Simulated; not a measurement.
# AlCl (P1): convergence with smearing width

Aim: find how far smearing width must go before the results for AlCl settle, at PBEsol. This setting moves, with any that are tied to it; all else stays.

All numbers are computed with an electronic-structure code; they aren't measurements. Logs are shortened: lines on timing, memory, paths and dates and some standing lists are left out, and cuts for length are marked.

## (1) The cell of the first run

The typed cell holds 2 atoms: a = 4.029 Å, b = 4.029 Å, c = 4.029 Å, α = 60.00°, β = 60.00°, γ = 60.00°.

The cell was built by a generator and needn't be a form met in nature.

The cell isn't the ideal one: atoms moved at random, drawn with an rms of 0.05 Å.

## (2) With smearing width 0.3 eV

The input, input.yaml:

```yaml
crystal:
  lattice:
    - [0.0, 2.84863476, 2.84863476]
    - [2.84863476, 0.0, 2.84863476]
    - [2.84863476, 2.84863476, 0.0]
  atoms:
    - { symbol: Al, position: [0.486442, 0.509573, 0.498632] }
    - { symbol: Cl, position: [-0.01302, 0.002402, 0.011719] }
hamiltonian:
  xc: pbesol
  pseudopotentials: { kind: paw }
kpoints:
  mp_grid: { grid: [6, 6, 6] }
scf:
  occupations: { method: gaussian, width: 0.3 }
output:
  forces: true
  stress: true
  eigenvalues: true
```

Potentials or basis: built-in PAW.

Command:

```
dft run input.yaml --threads 2 --pin off --max-ram 5632MiB --backend cpu --events-out ev --progress --plain --runs-dir out
```

Wall time 2.2 s (2 threads of Arm Neoverse V2, shared host); peak memory 0.34 GiB.

Results:

```yaml
Free_energy: -1585.7256 eV
Pressure: 3.3 GPa
Largest_force: 0.033 eV/Å
Band_gap_on_the_k_mesh: 0.68 eV, direct
```

## (3) With smearing width 0.2 eV

input.yaml, as its differences from that of step 2:

```diff
@@ -14,3 +14,3 @@
 scf:
-  occupations: { method: gaussian, width: 0.3 }
+  occupations: { method: gaussian, width: 0.2 }
 output:
```

Potentials or basis: built-in PAW.

Command:

```
dft run input.yaml --threads 2 --pin off --max-ram 5632MiB --backend cpu --events-out ev --progress --plain --runs-dir out
```

Run time: 2.1 s. Hardware: 2 threads of Arm Neoverse V2, shared host; peak memory 0.34 GiB.

Results:

```
Free energy            : -1585.7251 eV
Pressure               : 3.3 GPa
Largest force          : 0.032 eV/Å
Band gap on the k mesh : 0.68 eV, direct
```

## (4) With smearing width 0.15 eV

input.yaml, as its differences from that of step 3:

```diff
@@ -14,3 +14,3 @@
 scf:
-  occupations: { method: gaussian, width: 0.2 }
+  occupations: { method: gaussian, width: 0.15 }
 output:
```

Command:

```
dft run input.yaml --threads 2 --pin off --max-ram 5632MiB --backend cpu --events-out ev --progress --plain --runs-dir out
```

Wall time 2.2 s (2 threads of Arm Neoverse V2, shared host); peak memory 0.34 GiB.

Results:

| Item | Value |
| --- | --- |
| Free energy | -1585.7251 eV |
| Pressure | 3.3 GPa |
| Largest force | 0.032 eV/Å |
| Band gap on the k mesh | 0.68 eV, direct |

## (5) With smearing width 0.1 eV

input.yaml, as its differences from that of step 4:

```diff
@@ -14,3 +14,3 @@
 scf:
-  occupations: { method: gaussian, width: 0.15 }
+  occupations: { method: gaussian, width: 0.1 }
 output:
```

Command:

```
dft run input.yaml --threads 2 --pin off --max-ram 5632MiB --backend cpu --events-out ev --progress --plain --runs-dir out
```

It took 2.2 s on 2 threads of Arm Neoverse V2, shared host; peak memory 0.34 GiB.

What came out:

```
Free energy            : -1585.7251 eV
Pressure               : 3.3 GPa
Largest force          : 0.032 eV/Å
Band gap on the k mesh : 0.68 eV, direct
```

## (6) With smearing width 0.05 eV

input.yaml, as its differences from that of step 5:

```diff
@@ -14,3 +14,3 @@
 scf:
-  occupations: { method: gaussian, width: 0.1 }
+  occupations: { method: gaussian, width: 0.05 }
 output:
```

Potentials or basis: built-in PAW.

Command:

```
dft run input.yaml --threads 2 --pin off --max-ram 5632MiB --backend cpu --events-out ev --progress --plain --runs-dir out
```

It took 2.4 s on 2 threads of Arm Neoverse V2, shared host; peak memory 0.34 GiB.

It converged, with:

| Quantity | Value |
| --- | --- |
| Free energy | -1585.7251 eV |
| Pressure | 3.3 GPa |
| Largest force | 0.032 eV/Å |
| Band gap on the k mesh | 0.68 eV, direct |

## (7) With smearing width 0.025 eV

input.yaml, as its differences from that of step 6:

```diff
@@ -14,3 +14,3 @@
 scf:
-  occupations: { method: gaussian, width: 0.05 }
+  occupations: { method: gaussian, width: 0.025 }
 output:
```

Command:

```
dft run input.yaml --threads 2 --pin off --max-ram 5632MiB --backend cpu --events-out ev --progress --plain --runs-dir out
```

Run time: 2.4 s. Hardware: 2 threads of Arm Neoverse V2, shared host; peak memory 0.34 GiB.

The run converged. Its results:

- Free energy: -1585.7251 eV
- Pressure: 3.3 GPa
- Largest force: 0.032 eV/Å
- Band gap on the k mesh: 0.68 eV, direct

## (8) With smearing width 0.01 eV

input.yaml, as its differences from that of step 7:

```diff
@@ -14,3 +14,3 @@
 scf:
-  occupations: { method: gaussian, width: 0.025 }
+  occupations: { method: gaussian, width: 0.01 }
 output:
```

Command:

```
dft run input.yaml --threads 2 --pin off --max-ram 5632MiB --backend cpu --events-out ev --progress --plain --runs-dir out
```

It took 2.4 s on 2 threads of Arm Neoverse V2, shared host; peak memory 0.34 GiB.

The run converged. Its results:

```yaml
Free_energy: -1585.7251 eV
Pressure: 3.3 GPa
Largest_force: 0.032 eV/Å
Band_gap_on_the_k_mesh: 0.68 eV, direct
```

## (9) With smearing width 0.005 eV

input.yaml, as its differences from that of step 8:

```diff
@@ -14,3 +14,3 @@
 scf:
-  occupations: { method: gaussian, width: 0.01 }
+  occupations: { method: gaussian, width: 0.005 }
 output:
```

Potentials or basis: built-in PAW.

Command:

```
dft run input.yaml --threads 2 --pin off --max-ram 5632MiB --backend cpu --events-out ev --progress --plain --runs-dir out
```

The program printed:

```text
Warning: RAYON_NUM_THREADS=2 ignored (pool sized by the plan → 2); use --threads N
Engine: dft, aarch64-unknown-linux-gnu
Pseudopotentials: kind: paw
Pseudopotential: Al, paw, valence charge 3, recommended cutoff 420 eV (normal), Al.paw
Pseudopotential: Cl, paw, valence charge 7, recommended cutoff 420 eV (normal), Cl.paw
Functional definition: PBEsol
  exchange = pbesol_x
  correlation = pbesol_c
Crystal: 2 atoms, lattice volume = 46.232 Å³
Basis set: ecut = 420 eV, 893 PW (Γ), exchange–correlation on 54×54×54 points (8 copies of the dense FFT grid, shifted against one another)
Bands: 9, of which v1, the nominal top of the filled ones, is band 5 counted from 1 (4 counted from 0)
Symmetry: 1 space group operations
Space group: P1 (ITA 1), of the structure as read, at distance tolerance 3.6e-5 Å
k-points: 112 of 216 (time reversal used)
Non-local potential: Al, projectors of the file, l = 0: 2, l = 1: 2, l = 2: 1
Non-local potential: Cl, projectors of the file, l = 0: 2, l = 1: 2, l = 2: 2
PAW form: soft (Blöchl's): semilocal exchange-correlation on the pseudo side does not see the compensation charge
PAW frozen core: Al, regenerated for the run's functional, and the local potential with it (the file was generated under x = pbe(κ = 0.804, μ = 0.2195149727645171), c = pbe(β = 0.06672455060314922))
PAW frozen core: Cl, regenerated for the run's functional, and the local potential with it (the file was generated under x = pbe(κ = 0.804, μ = 0.2195149727645171), c = pbe(β = 0.06672455060314922))
PAW one-centre angular grid: Al, 110 points (default); XC on 64 Gauss nodes
PAW one-centre angular grid: Cl, 110 points (default); XC on 64 Gauss nodes
Initial density: superposition of atomic densities (neutral atoms: chi_scale 0, normalization atom), corrected by the library's trained network
Initial wavefunctions: pseudopotential atomic-orbital guess
Functional: x = pbesol(κ = 0.804, μ = 0.12345679012345678), c = pbesol(β = 0.046)
SCF iter   1: F=—  HF=-1585.728250 eV  |F-HF|=—  |Δ(HF+E_count)|=         —  Δρ=3.13e-3  dr2=8.12e-3  ethr=1.77e-3  ⟨swp⟩=6.8  Hψ=7994  notcnv=0
preconditioner: auto → none  [insulator: Δε(μ)=0.697 eV  Ē_g=10.880 eV  σ=0.005 eV  W_gap=1.00  n_scr=8 (ndim 8)  ℏωp=17.3 eV  f_vac=0.000  D(μ)=0.00/eV (n_scr^D=0)  ε∞_Penn≈3.5]
SCF iter   2: F=—  HF=-1585.725546 eV  |F-HF|=—  |Δ(HF+E_count)|=   2.70e-3  Δρ=1.98e-3  dr2=1.96e-3  ethr=8.12e-5  ⟨swp⟩=2.4  Hψ=2556  notcnv=0
SCF iter   3: F=—  HF=-1585.725152 eV  |F-HF|=—  |Δ(HF+E_count)|=   3.94e-4  Δρ=5.89e-4  dr2=2.29e-4  ethr=1.96e-5  ⟨swp⟩=2.6  Hψ=1937  notcnv=0
SCF iter   4: F=—  HF=-1585.725116 eV  |F-HF|=—  |Δ(HF+E_count)|=   3.55e-5  Δρ=1.29e-4  dr2=6.93e-6  ethr=2.29e-6  ⟨swp⟩=2.0  Hψ=1568  notcnv=0
SCF iter   5: F=—  HF=-1585.725119 eV  |F-HF|=—  |Δ(HF+E_count)|=   3.01e-6  Δρ=4.04e-5  dr2=1.22e-6  ethr=6.93e-8  ⟨swp⟩=2.2  Hψ=1512  notcnv=0
SCF iter   6: F=-1585.725119 eV  HF=-1585.725119 eV  |F-HF|=4.61e-8  |Δ(HF+E_count)|=   3.29e-7  Δρ=9.12e-6  dr2=5.80e-8  ethr=1.00e-9  ⟨swp⟩=3.0  Hψ=3947  notcnv=0
SCF 1 converged in 6 iterations: F = -1585.725119 eV  dr2 = 5.80e-8
SCF converged after 6 iterations
Free energy (F): -1585.725119 eV
Harris-Foulkes:  -1585.725119 eV  (|F-HF|=4.61e-8)
Internal energy: -1585.725119 eV  (E = F + TS)
E sigma→0 (E₀):  -1585.725119 eV
Fermi energy:    5.818018 eV
--- Per-component energies (eV) ---
  E_band       = -16.408723
  E_kinetic    = 179.084808
  E_local      = -257.822815  (includes V_loc(G=0)·N_el)
  E_nonlocal   = 41.575548
  E_hartree    = 84.477522
  E_xc         = -143.373593
  E_vxc        = -147.837237  (∫ρ·V_xc dr)
  E_paw        = -1095.900002  (= ΣΔE_a)
  E_vpaw       = -0.368013  (= ΣTr[D̂ρ^β])
  E_aug_tail   = 0.000094  (compensation charges beyond the density's cutoff)
  E_ewald      = -393.864252
  E_core_change = 0.097571  (= ΣΔE_core)
  E_smearing   = -0.000000  (= −TS)
  E_closure    = -0.000000  (closes the sum)
  Σ components = -1585.725119   (vs F -1585.725119, Δ=0.00e0)
--- Forces (eV/Å), atoms counted from 1 ---
  atom   1  Al     0.01166853     0.02683840    -0.01308219
  atom   2  Cl    -0.01168049    -0.02686227     0.01309129
  max |Σ_I F_I| component: 2.39e-5 eV/Å
--- Stress (GPa, compression-positive) ---
        3.314447      -0.001468       0.000723
       -0.001468       3.315182       0.001645
        0.000723       0.001645       3.314490
  P = ⅓ Tr σ = 3.3147 GPa (33.147 kbar)
--- Band table (eV; the first three rows and the last of 112) ---
  k-point 0: bands = ["-11.6896", "0.8611", "0.8656", "0.8662", "1.5161", "10.6864", "10.7148", "10.7623", "11.0197"]
  k-point 1: bands = ["-11.5961", "-0.4987", "0.8153", "0.8184", "2.9660", "9.0020", "9.5059", "9.5120", "11.5304"]
  k-point 2: bands = ["-11.3967", "-1.7228", "0.7282", "0.7313", "4.4752", "7.2569", "8.3048", "8.3079", "11.9881"]
  k-point 111: bands = ["-11.2895", "-2.1938", "0.6883", "0.6921", "5.4762", "6.1592", "7.8868", "7.8896", "12.6754"]
```

Wall time 2.4 s (2 threads of Arm Neoverse V2, shared host); peak memory 0.34 GiB.

What came out:

```
Free energy            : -1585.7251 eV
Pressure               : 3.3 GPa
Largest force          : 0.032 eV/Å
Band gap on the k mesh : 0.68 eV, direct
```

## (10) The series at a glance

| smearing width | energy less the tightest run, at zero smearing (meV/atom) | SCF cycles | CPU time (s) | peak memory (GiB) |
| --- | --- | --- | --- | --- |
| 0.3 eV | 0.43 | 7 | 4.2 | 0.34 |
| 0.2 eV | 0.05 | 6 | 4.1 | 0.34 |
| 0.15 eV | 0.00 | 6 | 4.2 | 0.34 |
| 0.1 eV | 0.00 | 6 | 4.2 | 0.34 |
| 0.05 eV | 0.00 | 6 | 4.5 | 0.34 |
| 0.025 eV | 0.00 | 6 | 4.7 | 0.34 |
| 0.01 eV | 0.00 | 6 | 4.7 | 0.34 |
| 0.005 eV | 0.00 | 6 | 4.6 | 0.34 |

Against the tightest run, the energy stays within 1 meV/atom from 0.3 eV on. The tightest run that finished is the yardstick and may itself not be fully converged.

Caveats: the PAW data sets come from PBE, with cores solved anew for the run's functional, which leaves a small shift of forces and pressure.
